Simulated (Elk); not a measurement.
Turning relativity up and down in Ba (fcc type)

```
CELL_PARAMETERS angstrom
0.00000 2.99722 2.99722
2.99722 0.00000 2.99722
2.99722 2.99722 0.00000
ATOMIC_POSITIONS crystal
Ba 0.00000 0.00000 0.00000
```

The cell is a prototype at a set volume, not relaxed; it needn't be the stable phase.

All numbers are LDA results (with spin–orbit coupling) from Elk 11.2.3 (with local patches), with a Γ-centred 11×11×11 k mesh, Fermi–Dirac smearing of 0.082 eV, R·Kmax = 7.5, lmax = 8, sphere radii Ba 2.60 bohr, no spin polarisation. Methods: all-electron APW+lo with Dirac cores.

Elk adds spin–orbit coupling in a second variation, which leaves splittings of heavy p states low (gaps of thallium halides came out 0.2 eV above those of Dirac's equation). Elk's basis wasn't converged run by run.

The speed of light is multiplied by the factor in the first column at a fixed cell: 100 is the non-relativistic limit, and factors under 1 make relativity stronger than in nature. Core levels are depths below the Fermi level (valence top where gapped); d and s states are counted within 12 eV under the Fermi level. The bcc partner has the same volume and radius and a 11×11×11 mesh; energies are extrapolated to zero smearing.

```
c/c0  N(EF), interpolated DOS (states/eV/atom)  Ba 4s (eV)  Ba 4p splitting (eV)  filled s in the sphere (e)  E(fcc) − E(bcc) (meV/atom)  sphere electrons − Z, Ba
0.75                                      1.07       255.9                 30.43                        0.10                           ?                    -2.713
   1                                      1.46       237.8                 15.48                        0.08                        14.8                    -2.737
 100                                         ?       218.8                  0.00                        0.07                           ?                    -2.772
```

Fill in "N(EF), interpolated DOS (states/eV/atom)" for the row "100".

1.92.

What belongs in the row "0.75", column "E(fcc) − E(bcc) (meV/atom)"?

14.5.

Fill in "E(fcc) − E(bcc) (meV/atom)" for the row "100".

6.8.

One more run gave N(EF), interpolated DOS (states/eV/atom) = 1.18, Ba 4s (eV) = 250.5, Ba 4p splitting (eV) = 25.99, filled s in the sphere (e) = 0.09, E(fcc) − E(bcc) (meV/atom) = 14.5, sphere electrons − Z, Ba = -2.719. By which factor was the speed of light scaled?

0.8. The s level of the table deepens steadily as c falls, which places it among the rows.

How does the Ba 4p splitting scale with c?

From c/c0 = 0.75 to 1 it falls from 30.43 to 15.48 eV, a power of c^-2.35. First-order theory gives c^−2; the excess comes from higher orders in (Z/c)², which pull the p1/2 state in.

Timing: 8 timed runs behind this took 42 to 45 s of wall time each (median 44 s), on one thread of Arm Neoverse V2. Launch command: `OMP_NUM_THREADS=1 elk`. The hosts were shared, so the times are rough.
